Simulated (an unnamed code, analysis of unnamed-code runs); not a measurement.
# Zero-phonon line of the N3V centre in diamond (PBE), part 2 of 3

Subject: N3V centre in diamond. Wanted: its zero-phonon line, in one set-up (PBE, 64-site cell, PBE lattice, 420 eV, k: the zone centre alone, relaxed to 0.1 eV/A). The model is a cell of 64 host atoms with 1 site emptied, N put on another atom's site, N put on another atom's site and N put on another atom's site. The excitation energy is a difference of total energies with one electron moved up within one spin channel.

unnamed code; PBE, 64-site cell, PBE lattice, 420 eV, k: the zone centre alone, relaxed to 0.1 eV/A.

So far, integral of the absolute spin density (μB): step 2 (relaxation, charge 0) 1.16.

**3. Ground state**

Both spins' levels are needed to pick the two between which the electron moves, so the ground state is solved with empty bands.

This step: plane-wave PAW DFT, PBE; single point of a defect supercell.

ground/input.yaml

```yaml
crystal:
  lattice:
    - [7.14316351, 0.0, 0.0]
    - [0.0, 7.14316351, 0.0]
    - [0.0, 0.0, 7.14316351]
  atoms:
    - { symbol: C, position: [-0.001046666, -0.001271173, 0.249829595] }
    - { symbol: C, position: [-0.001445446, 0.249671228, -0.001510653] }
    - { symbol: C, position: [0.24988304, -0.00166554, -0.001505213] }
    - { symbol: "N", position: [0.239905704, 0.239683592, 0.23799865] }
    - { symbol: C, position: [0.126810145, 0.126581001, 0.369279639] }
    - { symbol: C, position: [0.125597389, 0.369174928, 0.125539137] }
    - { symbol: C, position: [0.369388563, 0.125375128, 0.125536738] }
    - { symbol: C, position: [0.00055879, 0.000347889, 0.749263039] }
    - { symbol: C, position: [0.003220855, 0.252494696, 0.497096005] }
    - { symbol: C, position: [0.252725575, 0.002989135, 0.497096724] }
    - { symbol: C, position: [0.252734767, 0.252507923, 0.74660042] }
    - { symbol: C, position: [0.12532922, 0.125116297, 0.872806566] }
    - { symbol: C, position: [0.12681281, 0.380327554, 0.62300737] }
    - { symbol: C, position: [0.380537851, 0.126587801, 0.6230074] }
    - { symbol: C, position: [0.374808379, 0.374586969, 0.875038369] }
    - { symbol: C, position: [0.00248527, 0.49700292, 0.252591757] }
    - { symbol: C, position: [-9.1711e-05, 0.749045626, 0.000558262] }
    - { symbol: C, position: [0.25061676, 0.497605429, 0.001691079] }
    - { symbol: C, position: [0.25061539, 0.747898468, 0.252001261] }
    - { symbol: C, position: [0.125592054, 0.624057322, 0.380433558] }
    - { symbol: C, position: [0.12450635, 0.873235273, 0.125464023] }
    - { symbol: C, position: [0.375354985, 0.622786995, 0.126806981] }
    - { symbol: C, position: [0.374808633, 0.874563512, 0.375010925] }
    - { symbol: C, position: [-0.001049299, 0.499776624, 0.750866194] }
    - { symbol: C, position: [-0.001453548, 0.751107878, 0.499939609] }
    - { symbol: "N", position: [0.239884151, 0.5116138, 0.509943972] }
    - { symbol: C, position: [0.249873087, 0.751100788, 0.751268451] }
    - { symbol: C, position: [0.124513708, 0.62414266, 0.876365683] }
    - { symbol: C, position: [0.125321327, 0.87679898, 0.624489193] }
    - { symbol: C, position: [0.369389548, 0.624065007, 0.6242351] }
    - { symbol: C, position: [0.374606821, 0.874685054, 0.874914544] }
    - { symbol: C, position: [0.497223105, 0.002268318, 0.252591901] }
[... 8 lines left out ...]
    - { symbol: "N", position: [0.511799678, 0.239693065, 0.509899702] }
[... 14 lines left out ...]
    - { symbol: C, position: [0.497223465, 0.497010966, 0.747337433] }
    - { symbol: C, position: [0.497822137, 0.747906577, 0.499217745] }
    - { symbol: C, position: [0.748118898, 0.497604574, 0.499213184] }
    - { symbol: C, position: [0.749250733, 0.749047594, 0.749909286] }
    - { symbol: C, position: [0.624064415, 0.623866165, 0.873833653] }
    - { symbol: C, position: [0.624348827, 0.873248978, 0.625316797] }
    - { symbol: C, position: [0.873456277, 0.624140695, 0.625314918] }
    - { symbol: C, position: [0.874680391, 0.874469042, 0.875135215] }
basis:
  ecutwfc: 420
  xc_grid: 2
hamiltonian:
  xc: pbe
kpoints:
  mp_grid: { grid: [1, 1, 1] }
magnetization:
  spin_polarized: true
  initial_magnetization: 1
  spin_locking: { lock_magnetization: hard }
scf:
  occupations: { method: fermi_dirac, width: 0.01 }
  max_iter: 120
  n_extra_bands: 20
  lower_state_search: "off"
output:
  forces: true
  eigenvalues: true
  eigenstates: { localisation: true }
checkpoint:
  read: "../relax.run"
  write: "../ground.run"
  compress: false
  write_wavefunctions: true
  write_every: 100000
```

Started as:

```console
$ dft run input.yaml --threads 2 --pin off --max-ram 3768MiB --backend cpu --events-out ev --progress --plain --runs-dir out
```

Numbers of over 12 decimals in the logs are rounded to 6 here.

The log of the run:

```text
[...]
Warning: at least one further symmetry operation maps every atom of the structure, as the run holds it, onto an atom to within 2.69e-5 (fractional), and is not used: no operation is sought that the atoms, as the run holds them, miss by more than 2.00e-5, [...]
Warning: the band count 148 (scf.n_extra_bands) hosts the net moment |M| = 1.0000 μB (N_el = 255) but caps the reachable moment at 2·n_bands − N_el = 41.0000 μB, below the 191 bands that the automatic rule leaves for it — a moment growing past the seed, or [...]
[...]
Crystal: 63 atoms, lattice volume = 364.478 Å³
Basis set: ecut = 420 eV, 7123 PW (Γ), exchange–correlation on 96×96×96 points (8 copies of the dense FFT grid, shifted against one another)
Bands: 148, of which v1, the nominal top of the filled ones, is band 128 counted from 1 (127 counted from 0)
Symmetry: 1 space group operations
[...]
k-points: 1
[...]
--- Forces (eV/Å), atoms counted from 1 ---
  atom   1  C     -0.00357083    -0.00239048    -0.00186342
  atom   2  C      0.00298271    -0.00738988     0.00239274
  [... 1 atom left out ...]
  atom   4  N     -0.00022759     0.00080135    -0.00029690
  atom   5  C      0.00020009     0.00121010    -0.00938468
  [... 7 atoms left out ...]
  atom  13  C     -0.00130023     0.00705090     0.00246620
  atom  14  C      0.00933934     0.00075292     0.00001650
  [... 5 atoms left out ...]
  atom  20  C     -0.00335080     0.00442546    -0.00317894
  [... 5 atoms left out ...]
  atom  26  N      0.00384302     0.00032573    -0.00600811
  [... 3 atoms left out ...]
  atom  30  C      0.00177560     0.00272425     0.00237475
  [... 10 atoms left out ...]
  atom  41  N      0.00249104     0.00042164     0.00098713
  [... 3 atoms left out ...]
  atom  45  C      0.00372937     0.00258545     0.00000523
  [... 2 atoms left out ...]
  atom  48  C      0.00228152     0.00211482    -0.00004774
  [... 15 atoms left out ...]
  max |Σ_I F_I| component: 9.85e-6 eV/Å
--- Band table (eV) ---
[...]
[key lines of the parts left out:]
SCF converged after 2 iterations
Magnetization: 1.0000 μB (128.0000 up, 127.0000 down)
Free energy (F): -16190.371533 eV
Fermi energy:    14.754794 (↑ 15.605538, ↓ 14.410574) eV
```

Run time: 2.8 s. Hardware: 2 threads of Intel Xeon Platinum 8375C at 2.90GHz (Ice Lake), shared host; peak memory 0.6 GiB; 5.3 s of CPU time.

Read from the output:

* free energy: -16190.3715 eV
* total moment: 1 μB
* integral of the absolute spin density: 1.158 μB
* spin contamination: 0.003563

States next to the filling edge at the first k-point, on the run's own zero (eigenstates.tsv). The participation number counts the atoms that a state is spread over, of 63; bands count from 0.

| spin | band | energy (eV) | occupation | participation | largest share on | share |
| --- | --- | --- | --- | --- | --- | --- |
| down | 121 | 10.628 | 1.00 | 10.0 | N4 | 0.18 |
| down | 122 | 11.927 | 1.00 | 18.6 | N4 | 0.16 |
| down | 123 | 11.927 | 1.00 | 18.7 | N41 | 0.19 |
| down | 124 | 12.443 | 1.00 | 54.1 | C48 | 0.05 |
| down | 125 | 13.406 | 1.00 | 14.3 | N41 | 0.20 |
| down | 126 | 13.406 | 1.00 | 14.3 | N26 | 0.23 |
| down | 127 | 15.408 | 0.00 | 4.1 | C48 | 0.48 |
| down | 128 | 17.143 | 0.00 | 52.1 | C5 | 0.03 |
| down | 129 | 17.253 | 0.00 | 53.5 | C13 | 0.03 |
| down | 130 | 17.254 | 0.00 | 53.5 | C5 | 0.04 |
| down | 131 | 17.452 | 0.00 | 53.8 | C59 | 0.03 |
| up | 122 | 11.892 | 1.00 | 17.8 | N4 | 0.17 |
| up | 123 | 11.892 | 1.00 | 17.9 | N41 | 0.20 |
| up | 124 | 12.230 | 1.00 | 34.6 | C48 | 0.12 |
| up | 125 | 13.368 | 1.00 | 15.0 | N41 | 0.19 |
| up | 126 | 13.369 | 1.00 | 15.0 | N26 | 0.22 |
| up | 127 | 14.102 | 1.00 | 5.6 | C48 | 0.40 |
| up | 128 | 17.110 | 0.00 | 52.1 | C5 | 0.03 |
| up | 129 | 17.246 | 0.00 | 53.8 | C13 | 0.03 |
| up | 130 | 17.247 | 0.00 | 53.9 | C5 | 0.04 |
| up | 131 | 17.443 | 0.00 | 54.1 | C59 | 0.03 |
| up | 132 | 17.443 | 0.00 | 54.1 | C53 | 0.03 |

Under PBE at the zone centre alone, the highest filled state is spin up, spread over 6 of 63 atoms, and the lowest empty one, 1.31 eV above it, is spin down, spread over 4 of 63 atoms.

The largest moments in the atoms' spheres: C48 0.31, C49 0.03, C50 0.03, C51 0.03, N41 0.02, N4 0.02 μB.

**4. Excited state at the ground state's structure**

One electron is moved to the upper level and held there by its overlap; at the ground state's structure the energy difference is the vertical absorption.

This step: plane-wave PAW DFT, PBE; single point of a defect supercell.

excited/input.yaml, as its differences from ground/input.yaml of step 3:

```diff
@@ -61,4 +61,9 @@
 scf:
-  occupations: { method: fermi_dirac, width: 0.01 }
-  max_iter: 120
+  occupations:
+    method: fermi_dirac
+    width: 0.01
+    excite:
+      from: { channel: down, k: 0, band: v2, track: overlap }
+      to: { channel: down, k: 0, band: v1, track: overlap }
+  max_iter: 150
   n_extra_bands: 20
@@ -67,7 +72,5 @@
   forces: true
-  eigenvalues: true
-  eigenstates: { localisation: true }
 checkpoint:
-  read: "../relax.run"
-  write: "../ground.run"
+  read: "../ground.run"
+  write: "../excited.run"
   compress: false
```

The log of the run:

```text
[...]
Crystal: 63 atoms, lattice volume = 364.478 Å³
Basis set: ecut = 420 eV, 7123 PW (Γ), exchange–correlation on 96×96×96 points (8 copies of the dense FFT grid, shifted against one another)
Bands: 148, of which v1, the nominal top of the filled ones, is band 128 counted from 1 (127 counted from 0)
Symmetry: 1 space group operations
[...]
k-points: 1
Excitation: hole v2 ↓ at k 0, (0, 0, 0); particle v1 ↓ at k 0, (0, 0, 0); 1.000000e0 electrons a cell; the bands as a deck names them, k counted from 0 among the points solved; in brackets its point in fractional reciprocal coordinates
[...]
iter 1 solved again at ethr=1.56e-11 eV; its pass at ethr=3.10e-3 eV (dr2=3.97e-8 eV) is discarded
[...]
--- Forces (eV/Å), atoms counted from 1 ---
  atom   1  C     -0.42297941    -0.09095015    -0.07379712
  atom   2  C     -0.39873325    -0.22064367    -0.00648668
  [... 1 atom left out ...]
  atom   4  N     -0.90764532    -0.40080995     0.03188247
  atom   5  C      0.46878967     0.15417730     0.12492303
  [... 7 atoms left out ...]
  atom  13  C      0.46683208    -0.12465920    -0.14818559
  atom  14  C      0.41833449     0.03013950    -0.02764860
  [... 5 atoms left out ...]
  atom  20  C      0.52038941    -0.15941340    -0.35934667
  [... 5 atoms left out ...]
  atom  26  N     -0.90371791    -0.03310810     0.39271741
  [... 3 atoms left out ...]
  atom  30  C      0.88090487    -0.26157494    -0.32430513
  [... 10 atoms left out ...]
  atom  41  N     -0.39181301    -0.30689967     0.30524872
  [... 3 atoms left out ...]
  atom  45  C      0.16813057     0.08629500    -0.09708040
  [... 2 atoms left out ...]
  atom  48  C     -0.76760589    -0.22952914     0.22832638
  [... 15 atoms left out ...]
  max |Σ_I F_I| component: 9.83e-6 eV/Å
--- Band table (eV) ---
[...]
[key lines of the parts left out:]
Converged-ψ floor refinement (derivative, response, wavefunction or occupation consumer): ⟨swp⟩=1.5  Hψ=593  notcnv=0
SCF converged after 16 iterations
Magnetization: 1.0000 μB (128.0000 up, 127.0000 down)
Free energy (F): -16188.160941 eV
Fermi energy:    16.346409 (↑ 16.346818, ↓ 15.213478) eV  (of the remaining states, beside the excitation)
```

Elapsed: 8.3 s, on 2 threads; peak memory 0.64 GiB.

This step gave:

```yaml
free_energy: -16188.1609 eV
total_moment: 1 μB
integral_of_the_absolute_spin_density: 1.098 μB
spin_contamination: 9.55e-4
```

For the integral of the absolute spin density, step 3 gave 1.16 μB; this run, with other occupations, gives 1.10 μB (-5 %).

**5. Relaxation in the excited state**

The zero-phonon line joins two minima, so the atoms are relaxed with the electron held in the upper level.

This step: plane-wave PAW DFT, PBE; Delta-SCF with one electron moved between two levels, relaxation of all atoms.

excited_relax/input.yaml, as its differences from excited/input.yaml of step 4:

```diff
@@ -74,3 +74,3 @@
   read: "../ground.run"
-  write: "../excited.run"
+  write: "../excited_relax.run"
   compress: false
@@ -78 +78,5 @@
   write_every: 100000
+relax:
+  f_tol: 0.1
+  max_steps: 50
+  escape_saddle: false
```

The log of the run:

```text
[...]
Crystal: 63 atoms, lattice volume = 364.478 Å³
Basis set: ecut = 420 eV, 7123 PW (Γ), exchange–correlation on 96×96×96 points (8 copies of the dense FFT grid, shifted against one another)
Bands: 148, of which v1, the nominal top of the filled ones, is band 128 counted from 1 (127 counted from 0)
Symmetry: 1 space group operations
[...]
k-points: 1
[...]
SCF iter  16: F=-16188.160941 eV  HF=-16188.160941 eV  |F-HF|=4.55e-10  |Δ(HF+E_count)|=  8.84e-10  Δρ=4.42e-7 (↑1.46e-7 ↓4.42e-7)  dr2=8.98e-10  dr2_m=1.59e-10  M=1.000 μB ∫|m|=1.098 μB  ethr=2.75e-12  ⟨swp⟩=1.0  Hψ=855  notcnv=0
[...]
SCF 1 converged in 16 iterations: F = -16188.160941 eV  dr2 = 8.98e-10
[...]
relax step   1: F+E_penalty+E_count = -16188.16094144 eV  Δ(F+E_penalty+E_count) = +0.000e0 eV  max|allowed force component| = 1.472e0 eV/Å  Δτ_max = 0.0000 Å  (16 SCF iters, accepted)
[...]
--- Relaxed structure (4 steps of the walk, 4 accepted, 0 SCFs on fresh bases) ---
  F+E_penalty+E_count = -16188.33852609 eV   max|allowed force component| = 7.575e-2 eV/Å
  atoms:
    - { symbol: C, position: [-0.001998, -0.001537, 0.249871] }
    - { symbol: C, position: [-0.002088, 0.249789, -0.001430] }
    [... 1 atom left out ...]
    - { symbol: N, position: [0.236161, 0.237294, 0.237785] }
    - { symbol: C, position: [0.126831, 0.126092, 0.370260] }
[...]
- { symbol: C, position: [0.126831, 0.379352, 0.623512] }
    - { symbol: C, position: [0.381019, 0.125783, 0.623823] }
[...]
- { symbol: C, position: [0.126772, 0.623336, 0.379386] }
[...]
- { symbol: N, position: [0.236161, 0.511813, 0.512301] }
[...]
- { symbol: C, position: [0.371688, 0.622395, 0.622585] }
    [... 10 atoms left out ...]
    - { symbol: N, position: [0.510617, 0.238093, 0.511504] }
    [... 3 atoms left out ...]
    - { symbol: C, position: [0.624155, 0.369136, 0.623648] }
    [... 2 atoms left out ...]
    - { symbol: C, position: [0.508802, 0.509788, 0.239810] }
    [... 15 atoms left out ...]
[key lines of the parts left out:]
SCF converged after 5 iterations
Magnetization: 1.0000 μB (128.0000 up, 127.0000 down)
Free energy (F): -16188.338526 eV
```

The job ended after 23 s (2 threads; peak memory 0.64 GiB; 44 s of CPU time).

Relaxation path:

| step | energy less that of the first step (eV) | largest force component (eV/Å) |
| --- | --- | --- |
| 1 | 0.0000 | 1.4715 |
| 2 | -0.1488 | 0.4156 |
| 3 | -0.1776 | 0.0757 |
| 4 | -0.1776 | 0.0758 |

The atoms that moved most (Å):

| atom | dx | dy | dz | length |
| --- | --- | --- | --- | --- |
| C48 | -0.027 | -0.019 | 0.019 | 0.038 |
| C22 | 0.032 | -0.001 | 0.001 | 0.032 |
| N4 | -0.027 | -0.017 | -0.002 | 0.032 |
| N26 | -0.027 | 0.001 | 0.017 | 0.032 |
| C37 | 0.003 | 0.029 | 0.003 | 0.029 |
| C52 | 0.003 | -0.003 | -0.029 | 0.029 |
| C7 | 0.016 | 0.012 | 0.012 | 0.023 |
| C30 | 0.016 | -0.012 | -0.012 | 0.023 |

Neighbours of the ideal centre at the end:

| atom | distance (Å) |
| --- | --- |
| C48 | 1.665 |
| N41 | 1.687 |
| N26 | 1.703 |
| N4 | 1.706 |
| C30 | 2.500 |
| C22 | 2.504 |
| C7 | 2.504 |
| C52 | 2.505 |
| C37 | 2.507 |
| C20 | 2.508 |
| C13 | 2.509 |
| C6 | 2.510 |
| C5 | 2.511 |
| C45 | 2.515 |
| C14 | 2.516 |
| C36 | 2.517 |

Read from the output:

| Quantity | Value |
| --- | --- |
| free energy | -16188.3385 eV |
| total moment | 1 μB |
| integral of the absolute spin density | 1.101 μB |
| spin contamination | 9.54e-4 |

The relaxation ends 2.8 meV an atom lower, with a largest force component of 0.076 eV/Å.

(Part 2 of 3 ends here.)

[Logs are printed without paths, hosts, clocks, repeated set-up lines and the standing remarks that a program may print on its own settings, such as how far it seeks lower states.]

[Hosts, paths, dates, database ids (printed as entryN), source tags and the programs' standing remarks are cut or masked in the printed files.]

[For some hosts the program warned that the k-mesh of the response run may be too coarse for force constants and the static dielectric constant; such warnings are not shown here.]
